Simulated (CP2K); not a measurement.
FeB: single point with PBE

FeB:

```
Fe B
1.0
     2.48447    0.00000    0.00000
     0.00000    2.48447    0.00000
     0.00000    0.00000    2.48447
Fe B
1 1
Direct
  0.00000 0.00000 0.00000
  0.50000 0.50000 0.50000
```

The cell was built by a generator and needn't be a form met in nature.

* Program: CP2K 2026.2
* Task: single point
* Functional: PBE
* Potentials or basis: POTENTIAL_UZH Fe GTH-PBE-q16, B GTH-PBE-q3; TZVP-MOLOPT-PBE-GTH basis
* Density cutoff: 6803 eV
* k mesh: 11 × 11 × 11
* Occupations: fermi-dirac, width 0.05 eV
* Spin: collinear spin, ferromagnetic start
* Starting moments: [4.5, 0.0] μB
* SCF solver: diagonalisation with k points
* Quickstep method: GPW
* EPS_DEFAULT: 1.0E-10
* EPS_SCF: 1.0E-6
* MAX_SCF: 150
* SCF_GUESS: ATOMIC
* k points reduced by the point group: yes
* Mesh centred on Gamma: yes
* CHOLESKY: OFF
* EPS_EIGVAL: 1.0E-7
* MIXING METHOD: PULAY_MIXING
* MIXING ALPHA: 0.4
* NBUFFER: 6
* NGRIDS: 4
* Basis sets: Fe TZVP-MOLOPT-PBE-GTH-q16, B TZVP-MOLOPT-PBE-GTH-q3
* Potentials: Fe GTH-PBE-q16 of POTENTIAL_UZH, B GTH-PBE-q3 of POTENTIAL_UZH
* MULTIPLICITY of the start: 6
* ADDED_MOS: [13, 18]
* REL_CUTOFF (Ry): 60 Ry
* MIXING BETA (1/bohr): 1.5 1/bohr
* CUTOFF of the grids: 500 Ry

```json
{
  "Pressure": "2.9 GPa",
  "Net moment": "0.50 μB per cell",
  "Absolute moment": "0.61 μB per cell",
  "Site moments": "Fe +0.68; B -0.18 μB",
  "Mulliken charges": "Fe -0.36; B +0.36 e"
}
```

It took 3.9 min on 1 thread of Intel(R) Xeon(R) Platinum 8375C CPU @ 2.90GHz (Ice Lake), on a shared host, peak memory 0.44 GiB.

Caveat: Mulliken charges move with the basis; the basis of atomic orbitals isn't converged, which shifts pressures, moduli and gaps; a cell with one magnetic atom can't hold antiferromagnetic order, which such compounds often take.
